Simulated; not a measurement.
# Equation of state of vanadium, omega (AlB2-type)

These are results of DFT, PBEsol, plane waves (420 eV) with PAW, scalar-relativistic, not measurements. The PAW files were generated under PBE, with cores re-solved for the functional.

The cell is scaled uniformly from the relaxed one, with fractional coordinates and shape fixed. Energies are extrapolated to zero smearing, pressures are those at the given smearing. Magnetic state: spin not included.

```csv
V (Å³/atom),E − E₀ (meV/atom),P (GPa)
11.577,131.3,30.59
12.103,52.9,18.26
12.629,11.4,8.13
13.155,0.1,-0.20
13.682,13.6,-7.06
14.208,47.5,-12.70
14.734,98.2,-17.33
```

(1) Fit a third-order Birch-Murnaghan equation.

Results:

(1) V₀ = 13.12 Å³/atom, B₀ = 190 GPa, B₀′ = 3.9.

Timing: 7 timed runs behind this (PBEsol equation of state; inputs of 3 atoms) took 1 to 1.3 s of wall time each (median 1.1 s), on 2 threads (processor not recorded). The program was a development build.
